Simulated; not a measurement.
Ga started on an Sb site and Sb started on a Ga site, 5.07 Å apart on the ideal sites in zincblende GaSb, 64 atoms, charge 0

The calculation used an electronic-structure code, DFT, PBEsol, PAW, plane waves.

Command:

```sh
dft run in.yaml --threads 8 --pin off --max-ram 118750MiB --runs-dir r --events-out ev --progress --plain --backend cuda --devices 0, --max-vram 170GiB
```

The input less its lattice and atoms (starting moments on atoms near the defect: 2 μB in all):

```yaml
crystal:
  symmetry: { detect: false }
kpoints:
  mp_grid: { grid: [1, 1, 1], shift: [0.25, 0.25, 0.25] }
hamiltonian:
  xc: pbesol
magnetization:
  spin_polarized: true
scf:
  occupations: { method: fermi_dirac, width: 0.01 }
relax:
  f_tol: 0.03
  max_steps: 80
  escape_saddle: false
  adjacent_minimum: "off"
output:
  forces: true
  eigenvalues: true
  populations: true
```

Start:

```xyz
64
Lattice="12.2268 0.0000 0.0000 0.0000 12.2268 0.0000 0.0000 0.0000 12.2268" Properties=species:S:1:pos:R:3 pbc="T T T"
Ga    0.0207    0.0595   12.2102
Ga   12.2267   12.1952    6.1100
Ga   12.2189    6.1106   12.2078
Ga    6.1193    0.0031    0.0274
Ga    6.1193   12.2256    6.1000
Ga    6.0846    6.0816    0.0083
Ga    6.0982    6.0804    6.1415
Ga    7.6461    7.6038    7.6284
Ga    3.0613    3.0510   12.2194
Ga    3.0833    3.0287    6.0849
Ga    3.0680    9.1752   12.2251
Ga    3.0688    9.1546    6.1061
Ga    9.1748    3.0484    0.0158
Ga    9.1316    3.0768    6.1345
Ga    9.2133    9.1679   12.2237
Ga    9.1469    9.1769    6.0915
Ga    3.0748   12.2210    3.0604
Ga    3.0422    0.0208    9.1705
Ga    3.0873    6.1206    3.0582
Ga    3.0620    6.1401    9.1680
Ga    9.1630    0.0361    3.0767
Ga    9.1750    0.0009    9.1732
Ga    9.1601    6.1267    3.0565
Ga    9.1778    6.1274    9.1822
Ga   12.1835    3.0183    3.0503
Ga    0.0217    3.0440    9.1724
Ga   12.1921    9.1993    3.0277
Ga    0.0304    9.2148    9.1653
Ga    6.1441    3.0872    3.0383
Ga    6.1000    3.0812    9.1676
Ga    6.1629    9.1498    3.0871
Ga    6.1358    9.1477    9.1969
Sb    0.0002    6.1257    6.1581
Sb    1.5221    1.5332    1.5232
Sb    1.5362    1.5190    7.6539
Sb    1.5333    7.6663    1.4768
Sb    1.5423    7.6598    7.6513
Sb    7.6504    1.5334    1.5038
Sb    7.6473    1.4968    7.6595
Sb    7.6280    7.6828    1.5302
Sb    4.5702    4.5710    1.5568
Sb    4.5664    4.6094    7.6196
Sb    4.5996   10.6906    1.5490
Sb    4.5786   10.6882    7.6326
Sb   10.6691    4.5506    1.5437
Sb   10.7073    4.5754    7.6410
Sb   10.6875   10.6905    1.5489
Sb   10.7152   10.7170    7.6084
Sb    4.5736    1.5393    4.6252
Sb    4.5788    1.5162   10.7385
Sb    4.5881    7.6432    4.5730
Sb    4.5825    7.6574   10.6869
Sb   10.7172    1.5029    4.6257
Sb   10.7278    1.5050   10.7067
Sb   10.6962    7.5988    4.6199
Sb   10.6918    7.6399   10.6915
Sb    1.5053    4.5556    4.5966
Sb    1.5425    4.6007   10.6921
Sb    1.5215   10.6745    4.5935
Sb    1.4725   10.6993   10.7133
Sb    7.6273    4.5787    4.5695
Sb    7.6328    4.5986   10.7086
Sb    7.6078   10.7031    4.5765
Sb    7.6632   10.7104   10.7086
```

Steps:

```csv
step,energy less the first (eV),largest force component (eV/Å)
start,0.000,1.448
1,-1.856,0.461
2,-2.071,0.174
3,-2.092,0.025
```

A structure on the way, about -1.86 eV from the start:

```xyz
64
Lattice="12.2268 0.0000 0.0000 0.0000 12.2268 0.0000 0.0000 0.0000 12.2268" Properties=species:S:1:pos:R:3 pbc="T T T"
Ga   12.2242    0.0213    0.0049
Ga    0.0201   12.2099    6.1298
Ga   12.2197    6.1223   12.2260
Ga    6.1332   12.2211    0.0200
Ga    6.1064   12.2161    6.1084
Ga    6.0905    6.0913    0.0048
Ga    6.1755    6.1685    6.1936
Ga    7.6379    7.6167    7.6312
Ga    3.0613    3.0577   12.2159
Ga    3.0784    3.0228    6.1496
Ga    3.0588    9.1756    0.0061
Ga    3.0989    9.1884    6.0665
Ga    9.1563    3.0456    0.0008
Ga    9.1276    3.0484    6.0870
Ga    9.1969    9.1782   12.2106
Ga    9.0504    9.1186    6.2144
Ga    3.0717   12.2130    3.0675
Ga    3.0463    0.0095    9.1674
Ga    3.0672    6.1685    3.0384
Ga    3.0911    6.0938    9.1940
Ga    9.1477    0.0284    3.0644
Ga    9.1822   12.2066    9.1764
Ga    9.1387    6.0854    3.0403
Ga    9.0755    6.2236    9.1186
Ga   12.1595    3.0140    3.0432
Ga    0.0561    3.0236    9.1794
Ga    0.0168    9.1776    3.0182
Ga   12.1879    9.2208    9.1878
Ga    6.1447    3.0555    3.0464
Ga    6.0903    3.0750    9.1790
Ga    6.1274    9.1644    3.0805
Ga    6.2141    9.0911    9.1067
Sb    0.0093    6.1069    6.1388
Sb    1.5455    1.5367    1.5424
Sb    1.5324    1.5182    7.6286
Sb    1.5221    7.6401    1.5108
Sb    1.6376    7.7576    7.7468
Sb    7.6427    1.5287    1.5199
Sb    7.6366    1.5257    7.6708
Sb    7.6456    7.6634    1.5199
Sb    4.5675    4.5676    1.5523
Sb    4.5710    4.5928    7.6144
Sb    4.6046   10.6876    1.5397
Sb    4.5838   10.6927    7.6838
Sb   10.6865    4.5827    1.5194
Sb   10.6108    4.4768    7.7672
Sb   10.6801   10.7191    1.5401
Sb   10.6935   10.6995    7.6042
Sb    4.5976    1.5467    4.5744
Sb    4.5911    1.5143   10.7128
Sb    4.6045    7.6096    4.5946
Sb    4.5891    7.6799   10.7024
Sb   10.6959    1.5081    4.6265
Sb   10.6929    1.5384   10.6919
Sb   10.6146    7.7341    4.5002
Sb   10.7077    7.6222   10.6859
Sb    1.6206    4.4760    4.4826
Sb    1.5284    4.5976   10.6982
Sb    1.5183   10.6838    4.5824
Sb    1.5361   10.7071   10.7076
Sb    7.6062    4.5949    4.5896
Sb    7.6647    4.5800   10.7081
Sb    7.6518   10.7186    4.5719
Sb    7.6346   10.7015   10.7090
```

End:

```
Ga Sb
1.0
    12.22679    0.00000    0.00000
     0.00000   12.22679    0.00000
     0.00000    0.00000   12.22679
Ga Sb
32 32
Direct
  0.99885 0.99997 0.00049
  0.99927 0.99946 0.50170
  0.99941 0.50110 0.99983
  0.50103 0.99852 0.99899
  0.50092 0.99984 0.49974
  0.50109 0.49944 0.00010
  0.51228 0.51115 0.51152
  0.62443 0.62628 0.62640
  0.25075 0.25029 0.00016
  0.25443 0.24929 0.50596
  0.25025 0.74973 0.00040
  0.25671 0.75583 0.49662
  0.74761 0.24802 0.99817
  0.74752 0.24799 0.49419
  0.74906 0.74921 0.99672
  0.73576 0.74220 0.51245
  0.25058 0.00002 0.25048
  0.25035 0.00037 0.74975
  0.25456 0.50602 0.24910
  0.25657 0.49645 0.75592
  0.74767 0.99813 0.24822
  0.74903 0.99653 0.74946
  0.74756 0.49391 0.24846
  0.73583 0.51239 0.74238
  0.99450 0.24713 0.24742
  0.00250 0.24703 0.75158
  0.00273 0.75129 0.24746
  0.99296 0.75371 0.75415
  0.50097 0.24984 0.25022
  0.49965 0.25141 0.75123
  0.49959 0.75096 0.25179
  0.50926 0.73947 0.73986
  0.00173 0.50240 0.50323
  0.12568 0.12509 0.12521
  0.12520 0.12412 0.62441
  0.12516 0.62438 0.12417
  0.13685 0.63698 0.63707
  0.62377 0.12428 0.12447
  0.62548 0.12574 0.62628
  0.62549 0.62605 0.12605
  0.37546 0.37501 0.12564
  0.37940 0.37838 0.62349
  0.37519 0.87500 0.12525
  0.37887 0.87607 0.62955
  0.87376 0.37368 0.12182
  0.86403 0.36761 0.63467
  0.87344 0.87354 0.12353
  0.87214 0.87312 0.62079
  0.37531 0.12541 0.37527
  0.37537 0.12482 0.87535
  0.37943 0.62314 0.37874
  0.37881 0.62916 0.87638
  0.87380 0.12145 0.37404
  0.87338 0.12318 0.87386
  0.86456 0.63411 0.36820
  0.87233 0.62043 0.87355
  0.13267 0.36667 0.36644
  0.12438 0.37497 0.87602
  0.12443 0.87589 0.37530
  0.12565 0.87567 0.87569
  0.62061 0.37671 0.37702
  0.62709 0.37606 0.87401
  0.62713 0.87400 0.37629
  0.62133 0.87211 0.87240
```

Self-consistency was reached.

Time: 7.1 s of wall time on one NVIDIA GB200 with 8 processor threads, on a host shared with other runs; peak host memory 2.4 GiB.

(1) How much energy did the relaxation gain, and which atom moved most?

The moment started at 2 μB and ended at 0.0 μB; no other spin state is shown. The program warned that the state may not be the lowest. The one k point has no symmetry partners, which can distort the end along one axis.

Answers

(1) 2.09 eV in 3 steps, from a start with small random displacements; atom 7 (Ga) moved 0.26 Å, the median atom 0.06 Å (drift of the whole cell removed).
